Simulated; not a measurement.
Theory: DFT PBE, scalar-relativistic, plane waves, PAW. All cells share a 420 eV cutoff and Γ-centred k meshes spaced about 0.3 Å⁻¹ or finer (0.25 for metals, 2π included). No spin polarisation in the final relaxations.

Temperature and zero-point effects are left out. All come from trial cells, and lower structures may exist.

Question: These unrelaxed guesses for Be₃Se₂S are each relaxed within their symmetry. Order them by the energy at which they end, lowest first.
A.

```cif
data_structure
_symmetry_space_group_name_H-M 'Imm2'
_symmetry_Int_Tables_number 44
_cell_length_a 3.5780
_cell_length_b 10.7340
_cell_length_c 5.0600
_cell_angle_alpha 90.000
_cell_angle_beta 90.000
_cell_angle_gamma 90.000
_cell_volume 194.34
loop_
_atom_site_label
_atom_site_type_symbol
_atom_site_symmetry_multiplicity
_atom_site_Wyckoff_symbol
_atom_site_fract_x
_atom_site_fract_y
_atom_site_fract_z
_atom_site_occupancy
Be1 Be 4 d 0.00000 0.16667 0.25000 1
Be2 Be 2 b 0.50000 0.00000 0.75000 1
Se1 Se 4 d 0.00000 0.33333 0.00000 1
S1 S 2 a 0.00000 0.00000 0.00000 1
```

B.

```cif
data_structure
_symmetry_space_group_name_H-M 'P6_3mc'
_symmetry_Int_Tables_number 186
_cell_length_a 3.5780
_cell_length_b 3.5780
_cell_length_c 17.5300
_cell_angle_alpha 90.000
_cell_angle_beta 90.000
_cell_angle_gamma 120.000
_cell_volume 194.35
loop_
_atom_site_label
_atom_site_type_symbol
_atom_site_symmetry_multiplicity
_atom_site_Wyckoff_symbol
_atom_site_fract_x
_atom_site_fract_y
_atom_site_fract_z
_atom_site_occupancy
Be1 Be 2 b 0.66667 0.33333 0.62500 1
Be2 Be 2 b 0.33333 0.66667 0.79167 1
Be3 Be 2 b 0.66667 0.33333 0.95833 1
Se1 Se 2 b 0.33333 0.66667 0.66667 1
Se2 Se 2 b 0.66667 0.33333 0.83333 1
S1 S 2 b 0.33333 0.66667 0.00000 1
```

Answer: A (ends in Imm2, 0 meV/atom), B (ends in P6_3mc, 14 meV/atom).

With atoms moved at random, Imm2 came back. Without a clear test, and held by symmetry: P6_3mc. Some types were kept out of the candidates beforehand, so the set may lack a known form.

Timing: 4 of the runs behind this (PBE cell relaxation; inputs of 6 to 12 atoms) took 9.2 to 53 s of wall time each, on one thread of Intel Xeon 6975P-C (Granite Rapids). Launch command: `dft run input.yaml --threads 1 --pin off --max-ram 2560MiB --backend cpu --events-out ev --progress --plain --runs-dir out`. The hosts were shared, and the program was a development build.
